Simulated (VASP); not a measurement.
Ga2AsP, 4 atoms in the cell. It takes space group R3m (No. 160, trigonal). The conventional cell has a = 3.930 Å, b = 3.930 Å, c = 19.260 Å, α = 90.00°, β = 90.00°, γ = 120.00°. P (site symmetry 3m) has 4 Ga at 2.36 to 2.39 Å as nearest neighbours. As (site symmetry 3m) has 4 Ga at 2.42 to 2.45 Å as nearest neighbours. Ga (site symmetry 3m) has 3 P at 2.39 Å and 1 As at 2.45 Å as nearest neighbours. Ga (site symmetry 3m) is surrounded by 1 P at 2.36 Å and 3 As at 2.42 Å. The cell was built by a generator and needn't be a form met in nature.

| Quantity | Value |
| --- | --- |
| Program | VASP 6.6.1 |
| Task | single point |
| Functional | r2SCAN |
| Potentials or basis | VASP PAW PBE potentials, release 64 (P, As, Ga_d) |
| Cutoff | 520 eV |
| k mesh | 6 × 6 × 6 |
| Occupations | gaussian, width 0.01 eV |
| Spin | no spin polarisation |
| Dipole correction | no |
| Further INCAR settings | ALGO = Normal; EDIFF = 1e-07; NBANDS = 26 |

Potentials or basis: VASP PAW PBE potentials, release 64 (P, As, Ga_d).

The run is started by

```bash
$ cat potpaw_PBE.64/P/POTCAR potpaw_PBE.64/As/POTCAR potpaw_PBE.64/Ga_d/POTCAR > POTCAR
$ cp INCAR.step1 INCAR
$ mpirun -np 1 vasp_std > vasp.out
$ cp INCAR.step2 INCAR
$ mpirun -np 1 vasp_std > vasp.out
```

Hardware: 1 thread of Intel(R) Xeon(R) Platinum 8488C (Sapphire Rapids), on a shared host.

Problem. How long does it take, and how much memory?

Solution. Wall time 9.9 min on 1 thread of Intel(R) Xeon(R) Platinum 8488C (Sapphire Rapids) (shared host), peak memory 0.45 GiB. Counts: scf iterations 11, k points 32.
